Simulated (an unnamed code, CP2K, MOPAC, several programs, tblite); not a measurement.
Energy against volume for an ordered 8-atom cell of ZnCd3Te4 on the zincblende lattice (I-42m), at fixed shape and fractional coordinates, computed by several methods (PBE and r2SCAN, where shown, with plane waves in the unnamed code); the cell shown is that of r2SCAN. With free coordinates or axes held, a curve is too stiff, and on another method's shape its minimum isn't the method's own volume. It is tetragonal, I-42m (No. 121); a = 6.448 Å, c = 12.873 Å in the conventional setting, 33.45 Å³ an atom. Around Zn lie 4 Te at 2.66 Å; around Te lie 1 Zn at 2.66 Å and 3 Cd at 2.83–2.85 Å; around Cd lie 4 Te at 2.83 Å; around Cd lie 4 Te at 2.85 Å. Computed, not measured; no magnetism was allowed, and whether the structure is a known phase isn't checked. Energies count from each curve's lowest point; fits are third-order Birch-Murnaghan.

```cif
data_structure
_symmetry_space_group_name_H-M 'I-42m'
_symmetry_Int_Tables_number 121
_cell_length_a 6.4482
_cell_length_b 6.4482
_cell_length_c 12.8727
_cell_angle_alpha 90.000
_cell_angle_beta 90.000
_cell_angle_gamma 90.000
_cell_volume 535.24
loop_
_atom_site_label
_atom_site_type_symbol
_atom_site_symmetry_multiplicity
_atom_site_Wyckoff_symbol
_atom_site_fract_x
_atom_site_fract_y
_atom_site_fract_z
_atom_site_occupancy
Zn1 Zn 2 a 0.00000 0.00000 0.00000 1
Te1 Te 8 i 0.23773 0.23773 0.11982 1
Cd1 Cd 4 d 0.00000 0.50000 0.25000 1
Cd2 Cd 2 b 0.50000 0.50000 0.00000 1
```

PBE/DZVP (CP2K), on the shape of the cell shown:
```csv
V (Å³/atom),E (meV/atom)
29.438,136.65
31.446,47.59
33.453,6.38
35.460,0.00
37.467,17.56
```
V₀ = 34.91 Å³ an atom and B₀ = 37 GPa.

PBE/SZV (CP2K), on the shape of the cell shown:
```
V (Å³/atom)  E (meV/atom)
     29.438        204.86
     31.446         86.32
     33.453         22.83
     35.460          0.00
     37.467          5.82
```
V₀ = 35.97 Å³ an atom and B₀ = 38 GPa.

GFN1-xTB (tblite), on the shape of the cell shown, as a cluster of 64 atoms at the zone centre:
```tsv
V (Å³/atom)	E (meV/atom)
29.438	150.38
31.446	54.25
33.453	11.68
35.460	0.00
37.467	16.62
```
This method gives a far smaller gap than DFT in a full basis, or none.
The points scatter about a smooth fit, so no fit is quoted.

PM7 (MOPAC), on the shape of the cell shown, as a cluster of 64 atoms at the zone centre:
```csv
V (Å³/atom),E (meV/atom)
29.438,0.00
31.446,43.75
33.453,180.57
35.460,375.65
37.467,603.34
```
The lowest point is an end point, so the minimum isn't bracketed.

light PBE (260 eV, its own mesh), on the shape of the cell shown:
```csv
V (Å³/atom),E (meV/atom)
30.777,82.16
32.115,38.51
33.453,31.75
34.791,56.89
36.129,0.00
37.467,28.89
```
The points scatter about a smooth fit, as a low cutoff and a light mesh can make them, so no fit is quoted.

No spin-orbit coupling is included; it can move band edges with weight on the heavy atoms by tenths of an eV.

Wall time of the runs, where recorded: PBE single point in the unnamed code (6 runs, 8 atoms), 1.5 to 4.6 s each on 2 threads. They ran on Arm Neoverse V1. Each time covers all that its run computed. The hosts were shared, and the unnamed code was a development build.
